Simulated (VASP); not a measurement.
# Settings for Al₂O₃: density of states

Al₂O₃, R-3c (no. 167), 10 atoms in the cell. RPBE; PAW potentials Al, O (PBE set). VASP 6.6.1.

Wanted: density of states by 0.5 eV bins within 4 %.

What the run is for: density of states.

Caution: the series after EDIFF ran at its loose choice, so their scatter is partly unfinished convergence.

POSCAR:
```
Al2O3
1.0
    2.3802500000      1.3742379782      4.3318666667
   -2.3802500000      1.3742379782      4.3318666667
    0.0000000000     -2.7484759565      4.3318666667
Al O
4 6
Direct
    0.8521600000      0.8521600000      0.8521600000
    0.6478400000      0.6478400000      0.6478400000
    0.1478400000      0.1478400000      0.1478400000
    0.3521600000      0.3521600000      0.3521600000
    0.0566800000      0.7500000000      0.4433200000
    0.7500000000      0.4433200000      0.0566800000
    0.4433200000      0.0566800000      0.7500000000
    0.9433200000      0.2500000000      0.5566800000
    0.2500000000      0.5566800000      0.9433200000
    0.5566800000      0.9433200000      0.2500000000
```

The series start from Plane-wave cutoff (eV): 460; k-point mesh: 9 × 9 × 9; Energy points (NEDOS): 2001; Occupations for the DOS: ISMEAR=-5; Electronic threshold (eV): 1e-6; Precision mode (PREC): Accurate. Each series keeps the choices made before it, and each single choice may use up half of a tolerance. Times cover all steps of a run.

## Plane-wave cutoff (eV)

| Plane-wave cutoff (eV) | Density of states by 0.5 eV bins, largest deviation against the largest value | Time (s) |
|---|---|---|
| 320 | 7.4 % | 51 |
| 400 | 0.29 % | 68 |
| 460 | 0.067 % | 68 |
| 520 | 0.25 % | 105 |
| 640 (reference) | 0 % | 128 |

Chosen: 400, the loosest value from which every tighter one stays within half of the tolerance.

## k-point mesh

| k-point mesh | Density of states by 0.5 eV bins, largest deviation against the largest value | Time (s) |
|---|---|---|
| 4 × 4 × 4 | 12 % | 38 |
| 5 × 5 × 5 | 7 % | 39 |
| 6 × 6 × 6 | 4.9 % | 41 |
| 8 × 8 × 8 | 3.4 % | 54 |
| 9 × 9 × 9 | 2.1 % | 68 |
| 11 × 11 × 11 | 1.5 % | 81 |
| 14 × 14 × 14 | 0.5 % | 91 |
| 16 × 16 × 16 (reference) | 0 % | 156 |

Chosen: 11 × 11 × 11.

## Energy points (NEDOS)

| Energy points (NEDOS) | Density of states by 0.5 eV bins, largest deviation against the largest value | Time (s) |
|---|---|---|
| 301 | 9.8 % | 81 |
| 501 | 4.1 % | 75 |
| 1001 | 0.74 % | 76 |
| 2001 | 0.3 % | 81 |
| 4001 (reference) | 0 % | 78 |

Chosen: 1001.

## Occupations for the DOS

| Occupations for the DOS | Density of states by 0.5 eV bins, largest deviation against the largest value | Time (s) |
|---|---|---|
| ISMEAR=-5 | 0 % | 76 |
| ISMEAR=-4 | 0 % | 79 |
| ISMEAR=0 SIGMA=0.05 | 2.3 % | 83 |
| ISMEAR=0 SIGMA=0.1 | 3.2 % | 82 |
| ISMEAR=-15 SIGMA=0.025 | 0 % | 80 |

Chosen: ISMEAR=-5; no other choice that stays within half of the tolerance saves 30 % of the time.

## Electronic threshold (eV)

| Electronic threshold (eV) | Density of states by 0.5 eV bins, largest deviation against the largest value | Time (s) |
|---|---|---|
| 0.001 | 0.4 % | 63 |
| 0.0001 | 0.42 % | 72 |
| 1e-5 | 0.055 % | 77 |
| 1e-6 (reference) | 0 % | 76 |

Chosen: 0.001.

## Precision mode (PREC)

| Precision mode (PREC) | Density of states by 0.5 eV bins, largest deviation against the largest value | Time (s) |
|---|---|---|
| Normal | 0.022 % | 40 |
| Accurate (reference) | 0 % | 63 |

Chosen: Normal.

## All choices together

| Input | Density of states by 0.5 eV bins, largest deviation against the largest value | Time (s) |
|---|---|---|
| the program's defaults in the DOS step but for cutoff and precision (naive) | 14 % | 42 |
| chosen settings | 1.4 % | 40 |
| reference settings throughout | 0 % | 327 |

The tolerance is met.

## The input

INCAR.step1:
```
SYSTEM = Al2O3
  GGA = RP
  ISMEAR = 0
  SIGMA = 0.03
  LWAVE = .False.
  LCHARG = .True.
  NBANDS = 56
  PREC = Normal
  LASPH = .True.
  LREAL = .False.
  ALGO = Normal
  EDIFF = 0.001
  NELM = 120
  GGA_COMPAT = .False.
  ENCUT = 400
  EFERMI = MIDGAP
  KPAR = 8
```

INCAR.step2, as INCAR.step1 but for:
```
- ISMEAR = 0
- SIGMA = 0.03
- LCHARG = .True.
+ ISMEAR = -5
+ LCHARG = .False.
+ NEDOS = 1001
+ LORBIT = 11
+ EMIN = -7.5708
+ EMAX = 17.4292
+ ICHARG = 11
```

KPOINTS.step1:
```
k-points
0
Gamma
  6 6 6
```

KPOINTS.step2:
```
Automatic mesh
0
Gamma
  11 11 11
  0 0 0
```

Commands (each step's output is kept before the next begins):
```
cat potpaw_PBE.64/Al/POTCAR potpaw_PBE.64/O/POTCAR > POTCAR
cp INCAR.step1 INCAR
cp KPOINTS.step1 KPOINTS
mpirun -np 8 vasp_std > vasp.out
cp INCAR.step2 INCAR
cp KPOINTS.step2 KPOINTS
mpirun -np 8 vasp_std > vasp.out
```

The chosen input took VASP 6.6.1 40 s on 8 cores (Intel Xeon Platinum 8488C (Sapphire Rapids)), a shared host.

## An input that fails: tetrahedra on too few k points

VASP's message: IBZKPT: tetrahedron method fails for NKPT<4. NKPT = 1.

k mesh: 9 × 9 × 9 becomes 1 × 1 × 1.

Changes against the starting input:
```
(step 2)
- NELM = 120
- KPAR = 8
+ NELM = 98
```
